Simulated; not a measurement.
Computed with DFT PBE, scalar-relativistic, plane waves, PAW. All cells share a 420 eV cutoff and Γ-centred k meshes spaced about 0.3 Å⁻¹ or finer (0.25 for metals, 2π included). No spin polarisation.

These are static total energies at zero pressure.

Two forms of In7W were relaxed alike.

A.

```cif
data_structure
_symmetry_space_group_name_H-M 'P4/nmm:1'
_symmetry_Int_Tables_number 129
_cell_length_a 3.2900
_cell_length_b 3.2900
_cell_length_c 37.7939
_cell_angle_alpha 90.000
_cell_angle_beta 90.000
_cell_angle_gamma 90.000
_cell_volume 409.08
loop_
_atom_site_label
_atom_site_type_symbol
_atom_site_symmetry_multiplicity
_atom_site_Wyckoff_symbol
_atom_site_fract_x
_atom_site_fract_y
_atom_site_fract_z
_atom_site_occupancy
In1 In 2 c 0.50000 0.00000 0.53326 1
In2 In 2 c 0.50000 0.00000 0.40068 1
In3 In 2 c 0.00000 0.50000 0.73147 1
In4 In 2 c 0.50000 0.00000 0.66525 1
In5 In 2 c 0.00000 0.50000 0.86596 1
In6 In 2 c 0.50000 0.00000 0.79733 1
In7 In 2 c 0.00000 0.50000 0.06729 1
W1 W 2 c 0.00000 0.50000 0.98296 1
```

B.

```cif
data_structure
_symmetry_space_group_name_H-M 'P4/mmm'
_symmetry_Int_Tables_number 123
_cell_length_a 3.1432
_cell_length_b 3.1432
_cell_length_c 19.9702
_cell_angle_alpha 90.000
_cell_angle_beta 90.000
_cell_angle_gamma 90.000
_cell_volume 197.30
loop_
_atom_site_label
_atom_site_type_symbol
_atom_site_symmetry_multiplicity
_atom_site_Wyckoff_symbol
_atom_site_fract_x
_atom_site_fract_y
_atom_site_fract_z
_atom_site_occupancy
In1 In 2 h 0.50000 0.50000 0.09885 1
In2 In 2 g 0.00000 0.00000 0.76977 1
In3 In 2 h 0.50000 0.50000 0.63445 1
In4 In 1 b 0.00000 0.00000 0.50000 1
W1 W 1 a 0.00000 0.00000 0.00000 1
```

Question: Which is lower in energy, and by how much?

Answer: A is lower, by 171 meV/atom. A has space group P4/nmm (No. 129), 25.6 Å³/atom and no gap on its mesh; B has In and W ordered on fcc sites, space group P4/mmm (No. 123), 24.7 Å³/atom and no gap. Counting all near atoms (those within 1.25 times the shortest distance at each site; a plus sign parts nearer from farther groups; a slash parts the counts of unlike sites), A has In 12/13, W 4+9 and B has In 12/4+8, W 12. The lower one is the more open, so pressure narrows the difference. Even the lower one lies +0.11 eV/atom against the reference forms of the elements (uncorrected), so neither is stable at this level. Both come from trial cells of a structure search.

These runs have no spin–orbit coupling, which can matter for W. With atoms moved at random, A came back. B had no clear such test and can be a saddle point.

Run times: of two of the runs behind this (PBE cell relaxation; inputs of 8 to 16 atoms), the shorter needed 2.1 min of wall time and the longer 10 min, on one thread of Intel Xeon Platinum 8488C (Sapphire Rapids). Launch command: `dft run input.yaml --threads 1 --pin off --max-ram 2560MiB --backend cpu --events-out ev --progress --plain --runs-dir out`. The hosts were shared, so the times are rough. The program was a development build.
